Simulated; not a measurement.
# Ti started on a Cu site and Cu started on a Ga site, 9.63 Å apart on the ideal sites in chalcopyrite CuGaSe2, 64 atoms, charge 0

All numbers come from an electronic-structure code (PAW, plane waves, no spin–orbit coupling) at the single k point (¼, ¼, ¼) without its symmetry partners. The atoms were relaxed with PBEsol in a fixed cell; other functionals are single points on those atoms unless said otherwise. The valence top and gap of the host come from the perfect supercell at Γ, which can miss a band edge that doesn't fold there, PBEsol gap 0.10 eV, r²SCAN gap 0.57 eV.

Cell: a = 11.140 Å, b = 11.140 Å, c = 11.071 Å, α = 90.00°, β = 90.00°, γ = 90.00°.

Nearest atoms after relaxation, from the placed atom (for vacancies from the middle of the vacant sites): Se at 2.47 Å, Se at 2.47 Å, Se at 2.47 Å, Se at 2.48 Å.

Chemical potentials μ are those of reference phases of the elements at zero temperature by the same functional (the usual solids, diamond for C, grey Sn, and the molecules H2, N2, O2, F2, Cl2, Br2 and S8).

| functional | E(defect) − E(host) − Σ nμ + q·E_VBM (eV) | monopole (eV) | alignment (eV) | formation energy at E_F = VBM (eV) | moment (μB) | wall time, shared host |
| --- | --- | --- | --- | --- | --- | --- |
| PBEsol | 1.02 | 0.00 | 0.00 | 1.02 | 1.0 | 55 s on NVIDIA H100 (relaxation) |
| r²SCAN | 0.76 | 0.00 | 0.00 | 0.76 | 1.0 | 43 s on NVIDIA H100 |

r²SCAN one-electron levels near the gap (the ten most localised at most), from the host's valence top:

| level (eV) | spin | filling | atoms sharing it | element of the atom with most weight |
| --- | --- | --- | --- | --- |
| -0.30 | down | 1.00 | 16.0 | Cu |
| -0.28 | up | 1.00 | 10.7 | Cu |
| -0.18 | up | 1.00 | 6.9 | Ti |
| -0.06 | down | 1.00 | 23.5 | spread |
| -0.01 | down | 1.00 | 14.9 | Cu |
| 0.01 | up | 1.00 | 12.9 | Ti |
| 0.02 | up | 0.99 | 15.2 | Ti |
| 0.11 | up | 0.02 | 8.9 | Ti |

All elements are taken at their own reference at once; growth conditions shift these energies, within the limits that competing phases set.

One k point and a cell of this size can leave errors of several tenths of an eV in such numbers.
